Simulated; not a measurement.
The elements of this relaxed trial crystal are hidden behind letters.

```
lattice vectors (Å)
   2.0575   -6.3387    0.0000
   2.0575    6.3387    0.0000
   0.0000    0.0000    3.9423
fractional positions
X 0.3287 0.6713 0.0000
X 0.6713 0.3287 0.0000
X 0.5000 0.5000 0.5000
X 0.8292 0.1708 0.5000
X 0.1708 0.8292 0.5000
Z 0.0000 0.0000 0.0000
```

Computed with DFT PBE, scalar-relativistic, plane waves, PAW. The final run on the 6-atom cell used 420 eV, a Γ-centred 8×8×8 mesh, 0.10 eV smearing and no spin polarisation.

| Property | Result |
| --- | --- |
| Space group | Cmmm (No. 65) |
| Conventional cell | a = 4.115 Å, b = 12.677 Å, c = 3.942 Å |
| Volume per atom | 17.14 Å³ |
| Density | 3.39 g/cm³ |
| Formation energy | +0.07 eV/atom |
| Gap on the 8×8×8 mesh of the 6-atom cell | 0 eV (a metal) |

Energies are uncorrected and count from the elements' standard states at the same level.

**Question.** X is a p-block element of period 3 and Z is a p-block element of period 4. Which elements are they?

**Answer.** X = Al, Z = As, so the formula is Al5As. Density times volume gives a mean mass of 3.39 × 17.14/1.6605 = 35.0 u per atom, and this set has 35.0 u. Al on a site of symmetry m2m is surrounded by 10 Al at 2.81–2.93 Å and 2 As at 2.99 Å; around Al on a site of symmetry mmm lie 4 As at 2.85 Å and 8 Al at 2.93–2.99 Å; As is surrounded by 12 Al at 2.85–2.99 Å; 1 more site not described. Other sets within the hints have nearly the same mass, so mass alone doesn't settle it; this one was computed.

A structure relaxed within its symmetry needn't be a true minimum. Another cell of the same search, in Pmm2, lies 95 meV/atom lower, so this cell isn't the stable form at this level.

Time and hardware: 3 of the runs behind this (PBE cell relaxation; inputs of 6 to 12 atoms) took 41 s to 16 min of wall time each, on one thread of Intel Xeon at 2.5 GHz (Skylake/Cascade Lake). Launch command: `dft run input.yaml --threads 1 --pin off --max-ram 2560MiB --backend cpu --events-out ev --progress --plain --runs-dir out`. The hosts were shared, and the program was a development build.
